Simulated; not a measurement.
Orderings of AlIn3N4 on the rock salt lattice

All numbers below come from an electronic-structure code, DFT PBE, scalar-relativistic, plane waves, PAW. Settings: cutoff 420 eV, Γ-centred meshes spaced at most about 0.3 Å⁻¹ (2π included), Gaussian smearing. No spin polarisation.

Temperature and zero-point effects are left out. Each row is a relaxed arrangement of Al and In on shared sites of the rock salt type. The column n gives the unlike atoms among the 12 nearest shared sites, averaged over those sites; energies count from the lowest row.

```json
{"row": "1", "space group": "P4/mmm (No. 123)", "source": "invented", "atoms": "8", "n (of 12)": "4.00", "V (Å³/atom)": "12.05", "gap on mesh (eV)": "0.13", "ΔE (meV/atom)": "?"}
{"row": "2", "space group": "Cmmm (No. 65)", "source": "invented", "atoms": "8", "n (of 12)": "5.00", "V (Å³/atom)": "11.96", "gap on mesh (eV)": "0.29", "ΔE (meV/atom)": "0.0"}
{"row": "3", "space group": "I4/mmm (No. 139)", "source": "invented", "atoms": "8", "n (of 12)": "6.00", "V (Å³/atom)": "12.01", "gap on mesh (eV)": "0.18", "ΔE (meV/atom)": "6.8"}
```

The cell of row 1:

```cif
data_structure
_symmetry_space_group_name_H-M 'P4/mmm'
_symmetry_Int_Tables_number 123
_cell_length_a 3.2477
_cell_length_b 3.2477
_cell_length_c 9.1417
_cell_angle_alpha 90.000
_cell_angle_beta 90.000
_cell_angle_gamma 90.000
_cell_volume 96.43
loop_
_atom_site_label
_atom_site_type_symbol
_atom_site_symmetry_multiplicity
_atom_site_Wyckoff_symbol
_atom_site_fract_x
_atom_site_fract_y
_atom_site_fract_z
_atom_site_occupancy
Al1 Al 1 b 0.00000 0.00000 0.50000 1
In1 In 1 a 0.00000 0.00000 0.00000 1
In2 In 2 h 0.50000 0.50000 0.26103 1
N1 N 2 g 0.00000 0.00000 0.27114 1
N2 N 1 d 0.50000 0.50000 0.50000 1
N3 N 1 c 0.50000 0.50000 0.00000 1
```

Question: Estimate the missing energy, and say where the row ranks.

Answer: 15.5 meV/atom, above row 3, the highest. The count n alone doesn't order these rows. Row 1: Around Al lie 2 N at 2.09 Å and 4 N at 2.30 Å; In on a site of symmetry 4/mmm is surrounded by 4 N at 2.30 Å and 2 N at 2.48 Å; around In on a site of symmetry 4mm lie 6 N at 2.18–2.39 Å; N on a site of symmetry 4mm has 1 Al at 2.09 Å, 4 In at 2.30 Å and 1 In at 2.48 Å; 2 more sites not described.

Kohn–Sham gaps at this level usually fall short of measured ones. Only small cells were tried; in real samples the shared sites are often disordered. Some structure types and database cells were kept out of the candidates from the start, so a known form may be missing.

Time and hardware: 3 of the runs behind this (PBE cell relaxation; inputs of 8 atoms) took 72 s to 3.7 min of wall time each, on one thread of Arm Neoverse V2. Launch command: `dft run input.yaml --threads 1 --pin off --max-ram 2560MiB --backend cpu --events-out ev --progress --plain --runs-dir out`. The hosts were shared, so the times are rough. The program was a development build.
